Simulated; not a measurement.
Sn started on a K site in cubic perovskite KTaO3, 40 atoms, charge +1

All numbers come from an electronic-structure code (PAW, plane waves, no spin–orbit coupling) at the single k point (¼, ¼, ¼) without its symmetry partners. The atoms were relaxed with PBEsol in a fixed cell; other functionals are single points on those atoms unless said otherwise. The valence top and gap of the host come from its small cell on a dense mesh, with the band extrema sought between the mesh points, lined up by the mean potential, PBEsol gap 2.13 eV, HSE06 gap 3.59 eV. The charge correction uses an assumed dielectric constant of 200.

Cell: a = 7.971 Å, b = 7.971 Å, c = 7.971 Å, α = 90.00°, β = 90.00°, γ = 90.00°.

Nearest atoms after relaxation, from the placed atom (for vacancies from the middle of the vacant sites): O at 2.70 Å, O at 2.73 Å, O at 2.74 Å, O at 2.75 Å, O at 2.75 Å, O at 2.78 Å, O at 2.79 Å, O at 2.80 Å.

Chemical potentials μ are those of reference phases of the elements at zero temperature by the same functional (the usual solids, diamond for C, grey Sn, and the molecules H2, N2, O2, F2, Cl2, Br2 and S8).

```csv
functional,E(defect) − E(host) − Σ nμ + q·E_VBM (eV),monopole (eV),alignment (eV),formation energy at E_F = VBM (eV),moment (μB),"wall time, shared host"
PBEsol,0.25,0.01,0.31,0.57,0 (no spin),13 s on 7 threads of Neoverse-V2 (relaxation)
HSE06,-0.42,0.01,0.32,-0.09,0 (no spin),75 s on 7 threads of Neoverse-V2
```

**Question.** How does the monopole term follow by hand for this cubic cell?

**Answer.** q²·α·e²/(4πε₀)/(2εL) with the Madelung constant α = 2.837 and e²/4πε₀ = 14.40 eV·Å: 1 × 2.837 × 14.40 / (2 × 200 × 7.971) = 0.01 eV.

HSE06 one-electron levels near the gap (the ten most localised at most), from the host's valence top, not corrected for the charge's images:

```tsv
level (eV)	spin	filling	atoms sharing it	element of the atom with most weight
-0.27	both	2.00	20.5	spread
0.09	both	2.00	7.7	Sn
```

All elements are taken at their own reference at once; growth conditions shift these energies, within the limits that competing phases set.

The ideal cubic host may itself distort, and that gain is in these energies.

One k point and a cell of this size can leave errors of several tenths of an eV in such numbers.
